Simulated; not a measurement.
## IrC₃: competing structures

These are results of DFT PBE, scalar-relativistic, plane waves, PAW, not measurements. All cells share a 420 eV cutoff and Γ-centred k meshes spaced at most about 0.3 Å⁻¹ (about 0.25 or finer for metals, 2π included). No spin polarisation.

Energies over the elements count from the elements' standard structures at the same level, with no fitted energy shifts.

Temperature and zero-point effects are left out. Larger cells and other orderings weren't all tried, so the list isn't exhaustive. These runs have no spin–orbit coupling, which can matter for Ir. The reference form of C is held partly by dispersion forces, which this level lacks.

Invented guesses were relaxed alike, and ends that match in structure were merged. ΔE counts from the first row. Coordination counts C atoms around Ir (those within 1.25 times the shortest such distance or 1.15 times the sum of covalent radii; a plus sign parts nearer from farther groups). The ends were matched against large subsets of the Crystallography Open Database and the Materials Project, so a missing match doesn't prove that a structure is unreported.

```
#                 reached from   type and space group  atoms  Å³/atom  coordination  ΔE (meV/atom)  gap on mesh (eV)  in databases
1                  random cell        Im-3m (No. 229)      4      8.9          Ir 6              0              0.00      no match
2            ReO3 type (Pm-3m)  ReO3, Pm-3m (No. 221)      4     15.3          Ir 6            338              0.00      no match
3             A15 type (Pm-3n)   A15, Pm-3n (No. 223)      8      8.6         Ir 12            373              0.00      no match
4  TiAl3 (D0_22) type (I4/mmm)       I4/mmm (No. 139)      4      8.7        Ir 8+4            646              0.00      no match
```

The lowest: Space group Im-3m (No. 229), cubic, a = 4.149 Å. Around Ir lie 6 C at 2.07 Å; C is surrounded by 2 Ir at 2.07 Å and 4 C at 2.07 Å. Its energy over the elements is +2.29 eV/atom. A positive value: parting into the elements would lower its energy. An observed structure of this formula, if there is one, may be missing.

```
CELL_PARAMETERS angstrom
-2.07453 2.07453 2.07453
2.07453 -2.07453 2.07453
2.07453 2.07453 -2.07453
ATOMIC_POSITIONS crystal
Ir 0.00000 0.00000 0.00000
C 0.00000 0.50000 0.50000
C 0.50000 0.00000 0.50000
C 0.50000 0.50000 0.00000
```

The second: Space group Pm-3m (No. 221), cubic, a = 3.945 Å. Around Ir lie 6 C at 1.97 Å; C has 2 Ir at 1.97 Å. Counting C atoms around Ir, the first and the second both have Ir 6. Cells relaxed within their symmetry can be saddle points.

```cif
data_structure
_symmetry_space_group_name_H-M 'Pm-3m'
_symmetry_Int_Tables_number 221
_cell_length_a 3.9449
_cell_length_b 3.9449
_cell_length_c 3.9449
_cell_angle_alpha 90.000
_cell_angle_beta 90.000
_cell_angle_gamma 90.000
_cell_volume 61.39
loop_
_atom_site_label
_atom_site_type_symbol
_atom_site_symmetry_multiplicity
_atom_site_Wyckoff_symbol
_atom_site_fract_x
_atom_site_fract_y
_atom_site_fract_z
_atom_site_occupancy
Ir1 Ir 1 a 0.00000 0.00000 0.00000 1
C1 C 3 d 0.50000 0.00000 0.00000 1
```

Some candidate types were left out of the draw beforehand, so a known form may be missing.
